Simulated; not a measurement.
YbS: all-electron results

```yaml
crystal:
  lattice:
    - [0.00000, 2.79035, 2.79035]
    - [2.79035, 0.00000, 2.79035]
    - [2.79035, 2.79035, 0.00000]
  atoms:
    - { symbol: Yb, position: [0.00000, 0.00000, 0.00000] }
    - { symbol: S, position: [0.50000, 0.50000, 0.50000] }
```

Atom numbers follow the list: Yb1, S2.

The cell was built from the rocksalt type and relaxed in the same program, and has space group Fm-3m; it needn't be a known or the stable phase.

Semilocal functionals without a Hubbard term describe localised f shells poorly; where the shell is localised, the real material differs.

Spin–orbit coupling is left out, though it moves levels of the heavy atoms by tenths of an eV or more.

Levels of theory: DFT, PBE, all-electron LAPW, scalar-relativistic; DFT, PBE, PAW with the program's default frozen-core files, scalar-relativistic.

For LAPW: a Γ-centred 13×13×13 k mesh, Fermi–Dirac smearing of 0.08 eV, basis error target 1 meV/atom, no spin polarisation. PAW takes a cutoff of 420 eV at this cell. The runs share mesh, smearing and spin set-up. Values come from LAPW unless marked.

```
Density of states at the Fermi level (0.2 eV bin) : 0.27 states/eV per cell
Volume per atom                                   : 146.6 bohr³
Pressure at this cell                             : 0.06 GPa
```

(1) Predict this quantity. Löwdin charges (with 0.04 e of the cell spilling out of the atomic basis, so their sizes and signs hang on that basis).

(2) Give the computed value. Bader charges (from the PAW run).

(3) Give the computed value. Band gap.

Results:

(1) Yb1 0.13, S2 -0.09 e.

(2) Yb1 +1.48, S2 -1.48 e.

(3) None at this level of theory (metallic, semimetallic, or a small gap that the functional closes).

Time and hardware: of two timed runs behind this (inputs of 2 atoms), the shorter took 18 s of wall time and the longer 60 s, on one thread of Arm Neoverse V1. Launch command: `dft run input.yaml --threads 1 --pin off --max-ram 2048MiB --backend cpu --events-out ev --progress --plain --runs-dir out`. The hosts were shared, so the times are rough. The program was a development build.
